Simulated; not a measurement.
## Is this Zr₃TiSi₈ structure a true minimum?

The structure comes from a generated guess, relaxed at this level; another structure or a mixture of phases may lie lower.

Theory: DFT PBE, scalar-relativistic, plane waves, PAW. Settings: cutoff 420 eV, Γ-centred mesh 8×8×6 on the computed 12-atom cell, Gaussian smearing of 0.10 eV; no spin polarisation.

The cell below (12 atoms, space group C222 (No. 21)) is relaxed within its symmetry.

```yaml
crystal:
  lattice:
    - [2.52146, -4.44665, 0.00000]
    - [2.52146, 4.44665, 0.00000]
    - [0.00000, 0.00000, 8.60974]
  atoms:
    - { symbol: Zr, position: [0.00000, 0.50000, 0.24795] }
    - { symbol: Zr, position: [0.50000, 0.00000, 0.75205] }
    - { symbol: Zr, position: [0.50000, 0.50000, 0.50000] }
    - { symbol: Ti, position: [0.00000, 0.00000, 0.00000] }
    - { symbol: Si, position: [0.00000, 0.50000, 0.59492] }
    - { symbol: Si, position: [0.50000, 0.00000, 0.08981] }
    - { symbol: Si, position: [0.00000, 0.50000, 0.91019] }
    - { symbol: Si, position: [0.50000, 0.00000, 0.40508] }
    - { symbol: Si, position: [0.50000, 0.50000, 0.84792] }
    - { symbol: Si, position: [0.00000, 0.00000, 0.33874] }
    - { symbol: Si, position: [0.50000, 0.50000, 0.15208] }
    - { symbol: Si, position: [0.00000, 0.00000, 0.66126] }
```

For the test it was strained at random (σ = 1.5 % a component), the atoms were moved at random (σ = 0.10 Å), and all was relaxed again on a coarse 6×6×4 mesh (in the run’s order of axes) with 0.20 eV smearing, with no symmetry imposed.

Question: What happens?

Answer: It returns, within 1 meV/atom of the unmoved cell on that mesh and with the same symmetry when read at 0.1 Å. No instability shows in this cell; modes of other wave vectors, which need another repeat, aren't tested.

Wall-clock times with 12 atoms in the input, where recorded: PBE single point, 10 s; PBE cell relaxation (2 runs), 2 to 2.8 min each. They ran on 4 threads of Arm Neoverse V1. Launch command: `dft run input.yaml --threads 4 --pin off --max-ram 8192MiB --backend cpu --events-out ev --progress --plain --runs-dir out`. Each time covers all that its run computed. The hosts were shared with other jobs. The program was a development build.
